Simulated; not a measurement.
# zincblende-structured ThAs

Computed with an electronic-structure code (plane waves, PAW, 420 eV cutoff): LDA, scalar-relativistic, no spin polarisation, 8×8×8 k-mesh, Gaussian smearing of 0.05 eV. The datasets are the program's generated set soft_2.

```yaml
crystal:
  lattice:
    - [0.00000, 3.25516, 3.25516]
    - [3.25516, 0.00000, 3.25516]
    - [3.25516, 3.25516, 0.00000]
  atoms:
    - { symbol: Th, position: [0.00000, 0.00000, 0.00000] }
    - { symbol: As, position: [0.25000, 0.25000, 0.25000] }
```

This is a trial structure; measured cells of the compound in the Crystallography Open Database are in space group Fm-3m (rock salt).

Cell and atoms are those of this level's equilibrium.

The cell has space group F-43m (read at 0.01 Å). In it the stress is 0.00, 0.00, 0.00, 0.00, 0.00, 0.00 GPa and the largest force component 0.000 eV/Å. Each change below starts from this cell, without further relaxation. Stress is in GPa, positive in compression, in the order xx, yy, zz, yz, xz, xy; energies are counted from the cell above and are free energies with the smearing's entropy, which match forces and stress in a metal.

Q: What happens when atom 2 (As) is moved by 0.12 Å along x?

A: The energy changes by 53.0 meV per cell, and the force on it along the shift is -0.893 eV/Å (−F/u = 7.44 eV/Å²). Stress: 0.07, 0.46, 0.46, -3.44, 0.00, 0.00.
| atom | Fx (eV/Å) | Fy | Fz |
| --- | --- | --- | --- |
| Th1 | 0.893 | 0.000 | 0.000 |
| As2 | -0.893 | 0.000 | 0.000 |
In a harmonic crystal the energy would rise by −½F·u = ½ × 7.44 × 0.12² eV = 53.6 meV, which matches.

Q: What stress follows from an engineering strain of 2 % in xz, atoms carried along?

A: 0.03, 0.04, 0.03, 0.00, -1.00, 0.00 GPa; the energy changes by 4.3 meV per cell.
```
atom  Fx (eV/Å)      Fy     Fz
 Th1      0.000   0.242  0.000
 As2      0.000  -0.242  0.000
```
The change of the stress over the strain gives a clamped-atom stiffness of about 50 GPa for this component.
In a harmonic crystal the energy would rise by V(½Cε² − σ₀ε), with σ₀ the stress of the unstrained cell, = 4.3 meV, which matches.

Scalar-relativistic only: spin–orbit splittings of the heavy atoms' levels are missing. The cell is a metal with an odd number of electrons, and spin polarisation wasn't tried.

Run times: 3 timed runs behind this (LDA single point; inputs of 2 atoms) took 5 to 10 s of wall time each, on 4 threads of Arm Neoverse N1. Launch command: `dft run input.yaml --threads 4 --pin off --max-ram 4096MiB --backend cpu --events-out ev --progress --plain --runs-dir out`. The hosts were shared, and the program was a development build.
